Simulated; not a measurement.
# La2Te3: a bulk modulus from differences

The structure comes from a generated guess, relaxed at this level; another structure or a mixture of phases may lie lower.

The calculation used DFT PBE, scalar-relativistic, plane waves, PAW. Cutoff 420 eV, Γ-centred 8×8×4 mesh (5-atom cell), Gaussian smearing of 0.01 eV, no spin polarisation.

```
La Te
1.0
     4.47029    0.00000    0.00000
     0.00000    4.47029    0.00000
     0.00000    0.00000    9.05587
La Te
2 3
Direct
  0.50000 0.00000 0.26306
  0.00000 0.50000 0.73694
  0.00000 0.50000 0.36519
  0.50000 0.00000 0.63481
  0.50000 0.50000 0.00000
```

The cell was set to several volumes, with shape and atoms relaxed at each where symmetry leaves them free. Pressure is positive in compression, and energies count from the lowest row.

| row | V (Å³/atom) | P (GPa) | ΔE (meV/atom) | gap on mesh (eV) |
| --- | --- | --- | --- | --- |
| 1 | 31.850 | 7.65 | 93.5 | 0.00 |
| 2 | 32.936 | ? | ? | ? |
| 3 | 34.022 | 3.26 | 21.0 | 0.00 |
| 4 | 35.108 | 1.51 | 5.0 | 0.09 |
| 5 | 36.194 | -0.01 | 0.0 | 0.17 |
| 6 | 37.279 | -1.30 | 4.5 | 0.24 |
| 7 | 38.365 | -2.41 | 17.2 | 0.30 |
| 8 | 39.813 | -3.65 | 44.8 | 0.38 |

Question: Find B = −V·ΔP/ΔV from rows 4 and 6 and from rows 1 and 3, and from the two its slope B′ and its value B0 at zero pressure.

Answer: Rows 4 and 6 give −(35.108 + 37.279)/2 × (-1.30 − (1.51))/(37.279 − 35.108) = 46.8 GPa at a mean pressure of 0.10 GPa. Rows 1 and 3 give −(31.850 + 34.022)/2 × (3.26 − (7.65))/(34.022 − 31.850) = 66.6 GPa at a mean pressure of 5.46 GPa. So B′ = (66.6 − 46.8)/(5.46 − (0.10)) = 3.69 and B0 = 46.8 − 3.69 × (0.10) = 46.4 GPa. A third-order Birch–Murnaghan fit to all the energies gives B0 = 46.5 GPa and B′ = 4.0.

Question: Estimate the pressure and energy of row 2.

Answer: From row 5, V0 = 36.194 × (1 + (-0.01)/46.4) = 36.186 Å³/atom. Murnaghan's form P = (B0/B′)·[(V0/V)^B′ − 1] gives (46.4/3.69) × [(36.186/32.936)^3.69 − 1] = 5.22 GPa; the computed pressure is 5.30 GPa, so the estimate is off by -0.08 GPa. The work of compression from row 3, with the mean of the two pressures, gives ΔE = 21.0 + (5.22 + 3.26)/2 × (34.022 − 32.936)/160.2 × 1000 = 49.7 meV/atom (1 eV/Å³ = 160.2 GPa); the computed value is 49.8 meV/atom. It has no gap on its mesh.

Spin–orbit coupling, which can matter for Te, is left out. Kohn–Sham gaps at this level usually fall short of measured ones. The missing spin–orbit coupling can work the other way here. Small gaps are read on the mesh alone, and bands can cross between its points. All volumes keep the k mesh of the relaxed cell. A later test with randomly moved atoms came back to the same energy, though modes that don't fit the test's cell weren't probed.

Wall times with 5 atoms in the input, where recorded: PBE cell relaxation (2 runs), 16 to 79 s each; PBE fixed-volume relaxation (7 runs), 61 to 69 s each. They ran on one thread of Intel Xeon 6975P-C (Granite Rapids). Launch command: `dft run input.yaml --threads 1 --pin off --max-ram 2560MiB --backend cpu --events-out ev --progress --plain --runs-dir out`. Each time covers all that its run computed. The hosts were shared, and the program was a development build.
